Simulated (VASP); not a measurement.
Input of a VASP 6.6.1 run:

POSCAR

```
ZnSnN2
1.0
    3.4090800000      0.0000000000      0.0000000000
    0.0000000000      5.8915800000      0.0000000000
    0.0000000000      0.0000000000      5.5414200000
Zn Sn N
2 2 4
Direct
    0.0000000000      0.1679380000      0.4986160000
    0.0000000000      0.8320620000      0.9986160000
    0.5000000000      0.3286100000      0.9999220000
    0.5000000000      0.6713900000      0.4999220000
    0.0000000000      0.1611040000      0.8732090000
    0.5000000000      0.3337580000      0.3784300000
    0.5000000000      0.6662420000      0.8784300000
    0.0000000000      0.8388960000      0.3732090000
```

INCAR.step1

```
  ALGO = Normal
  EDIFF = 1E-8
  EDIFFG = -0.002
  ENCUT = 520
  GGA = PE
  IBRION = 2
  ISIF = 3
  ISMEAR = 0
  KPAR = 8
  LASPH = True
  LCHARG = False
  LREAL = False
  LWAVE = False
  NELM = 80
  NSW = 40
  PREC = Accurate
  SIGMA = 0.1
```

INCAR.step2

```
  ALGO = Normal
  EDIFF = 1E-8
  ENCUT = 520
  GGA = PE
  IBRION = 6
  ISIF = 3
  ISMEAR = 0
  KPAR = 8
  LASPH = True
  LCHARG = False
  LREAL = False
  LWAVE = False
  NELM = 80
  NFREE = 2
  NSW = 1
  POTIM = 0.015
  PREC = Accurate
  SIGMA = 0.1
```

Contents of KPOINTS:

```
k-points
0
Gamma
  7 4 4
```

Potentials or basis: VASP PAW PBE potentials, release 64 (Zn, Sn_d, N).

The run is started by

```console
$ cat potpaw_PBE.64/Zn/POTCAR potpaw_PBE.64/Sn_d/POTCAR potpaw_PBE.64/N/POTCAR > POTCAR
$ cp INCAR.step1 INCAR
$ mpirun -np 8 vasp_std > vasp.out
$ cp CONTCAR POSCAR
$ cp INCAR.step2 INCAR
$ mpirun -np 8 vasp_std > vasp.out
```

What does it give for the Voigt bulk modulus?

133 GPa.

Estimate the highest phonon frequency at Γ, LO-TO splitting left out.

608 cm⁻¹.

Elastic tensor in Voigt notation (GPa, in the Cartesian axes of the cell as first typed):
```
246  95  73   0   0   0
 95 219  73   0   0   0
 73  73 249   0   0   0
  0   0   0  54   0   0
  0   0   0   0  55   0
  0   0   0   0   0  64
```

Time and hardware: the PBE elastic-constant run behind this (8 atoms in its input) needed 9.8 min of wall time on 8 MPI ranks of Intel Xeon 6975P-C (Granite Rapids). The host was shared with other jobs.
